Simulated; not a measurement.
SrBr2 (2H monolayer) was relaxed with 5 functionals, cell and atoms free, the symmetry of the start kept (meshes: PBE 6×6×1, r2SCAN 6×6×1, PBEsol 6×6×1, LDA 6×6×1, HSE06 6×6×1). These are computed values for a spin-unpolarised cell that may be hypothetical; none is a measurement.

The LDA result:
```
CELL_PARAMETERS angstrom
4.20567 0.00000 0.00000
-2.10284 3.64222 0.00000
0.00000 0.00000 31.67880
ATOMIC_POSITIONS crystal
Sr 0.33333 0.66667 0.28410
Br 0.66667 0.33333 0.34010
Br 0.66667 0.33333 0.22811
```
Two periodic directions, a and b.

In-plane lattice: a = 4.206 Å, b = 4.206 Å, γ = 120.0°; thickness between the outer nuclei 3.55 Å. Around Sr lie 6 Br at 3.01 Å; around Br lie 3 Sr at 3.01 Å.

Question: Order the functionals by the relaxed area, smallest first.
A. r2SCAN
B. LDA
C. PBEsol
D. PBE
E. HSE06

Answer: B (5.11 Å²/atom), C (5.30 Å²/atom), A (5.45 Å²/atom), E (5.50 Å²/atom), D (5.53 Å²/atom).

Question: What lattice does HSE06 give?

Answer: a = 4.366 Å; the area differs by +7.8 % from LDA's. Sr has 6 Br at 3.09 Å; Br has 3 Sr at 3.09 Å.

Question: What lattice does PBEsol give?

Answer: a = 4.287 Å; the area differs by +3.9 % from LDA's. Around Sr lie 6 Br at 3.05 Å; around Br lie 3 Sr at 3.05 Å.

Question: Held at the r2SCAN cell, what mean stress do LDA and PBE find, and does its sign point to their own minimum?

Answer: Yes. LDA -1.41 N/m, and its relaxed area is -6.3 % from r2SCAN's; PBE +0.31 N/m, and its relaxed area is +1.5 % from r2SCAN's. Compression counts positive, so a positive stress asks for a larger cell.

Cost: 7 timed runs behind this (inputs of 3 atoms) took 12 s to 1.8 min of wall time each (median 15 s), on 2 threads of AMD EPYC 7R13 (Zen 3), plus one NVIDIA H100 GPU for 5 of the runs. Among them: LDA single point, 12 s on 2 threads; PBE band structure, 13 s on 2 threads; PBE relaxation, 16 s on one NVIDIA H100 GPU, with 2 threads; HSE06 relaxation, 1.8 min on one NVIDIA H100 GPU, with 2 threads. This isn't a like-for-like benchmark. The hosts were shared with other jobs. The program was a development build.
